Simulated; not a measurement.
5 guesses for BeZn3Se4 and where they end

These are results of DFT PBE, scalar-relativistic, plane waves, PAW, not measurements. All cells share a 420 eV cutoff and Γ-centred k meshes spaced about 0.3 Å⁻¹ or finer (0.25 for metals, 2π included). No spin polarisation in the final relaxations.

Each guess was relaxed in cell and atoms at zero pressure, within the symmetry of its start. These are static total energies at zero pressure. Coordination counts Se atoms around Be and Zn (those within 1.25 times the shortest such distance or 1.15 times the sum of covalent radii).

| guess | made from | start group | V start (Å³/atom) | end group | V end (Å³/atom) | coordination at the end | gap on mesh (eV) | E over the lowest end (meV/atom) |
| --- | --- | --- | --- | --- | --- | --- | --- | --- |
| 1 | VCu3S4 type | P-43m | 21.9 | ? | ? | ? | ? | ? |
| 2 | a cell proposed by chemical analogy | Pmn2_1 | 19.6 | Pmn2_1 | 21.8 | Be 4, Zn 4 | 1.76 | 2 |
| 3 | a cell proposed by chemical analogy | I-42m | 19.6 | I-42m | 21.8 | Be 4, Zn 4 | 1.74 | 0 |
| 4 | a cell proposed by chemical analogy | P-4m2 | 19.6 | P-4m2 | 21.9 | Be 4, Zn 4 | 1.63 | 13 |
| 5 | Cu3AsS4 type | P-43m | 19.1 | P-43m | 21.9 | Be 4, Zn 4 | 1.75 | 7 |

Guess 1 as it starts:

```cif
data_structure
_symmetry_space_group_name_H-M 'P-43m'
_symmetry_Int_Tables_number 215
_cell_length_a 5.5990
_cell_length_b 5.5990
_cell_length_c 5.5990
_cell_angle_alpha 90.000
_cell_angle_beta 90.000
_cell_angle_gamma 90.000
_cell_volume 175.52
loop_
_atom_site_label
_atom_site_type_symbol
_atom_site_symmetry_multiplicity
_atom_site_Wyckoff_symbol
_atom_site_fract_x
_atom_site_fract_y
_atom_site_fract_z
_atom_site_occupancy
Be1 Be 1 a 0.00000 0.00000 0.00000 1
Zn1 Zn 3 d 0.50000 0.00000 0.00000 1
Se1 Se 4 e 0.23720 0.23720 0.23720 1
```

Question: Fill in the missing row: what does this guess relax into, and where does it rank?

Answer: It ends in space group P-43m (No. 215), with a = 5.835 Å, 24.8 Å³/atom and a gap of 1.37 eV; its coordination is Be 4, Zn 4. It lies 108 meV/atom over the lowest end, above guess 4 and so the highest of the set. Counting Se atoms around Be and Zn, this end and the lowest (guess 3) both have Be 4, Zn 4.

```cif
data_structure
_symmetry_space_group_name_H-M 'P-43m'
_symmetry_Int_Tables_number 215
_cell_length_a 5.8349
_cell_length_b 5.8349
_cell_length_c 5.8349
_cell_angle_alpha 90.000
_cell_angle_beta 90.000
_cell_angle_gamma 90.000
_cell_volume 198.66
loop_
_atom_site_label
_atom_site_type_symbol
_atom_site_symmetry_multiplicity
_atom_site_Wyckoff_symbol
_atom_site_fract_x
_atom_site_fract_y
_atom_site_fract_z
_atom_site_occupancy
Be1 Be 1 a 0.00000 0.00000 0.00000 1
Zn1 Zn 3 d 0.50000 0.00000 0.00000 1
Se1 Se 4 e 0.23281 0.23281 0.23281 1
```

The zero of energy is the elements' standard structures at the same level; no fitted shifts are applied.

Question: Is the lowest end bound against the elements?

Answer: Yes: its formation energy is −0.723 eV/atom. It lies below the elements, which doesn't yet make it stable against other compounds or structures.

Kohn–Sham gaps at this level usually fall short of measured ones. The reference form of Se is held partly by dispersion forces, which this level lacks. Cells relaxed within their symmetry can be saddle points. A lower structure may well exist outside this small set. Some candidate types were left out of the draw beforehand, so a known form may be missing.

Run times: 10 of the runs behind this (PBE cell relaxation; inputs of 8 to 16 atoms) took 16 s to 10 min of wall time each (median 70 s), on one thread of Intel Xeon at 2.7 GHz. Launch command: `dft run input.yaml --threads 1 --pin off --max-ram 2560MiB --backend cpu --events-out ev --progress --plain --runs-dir out`. The hosts were shared, and the program was a development build.
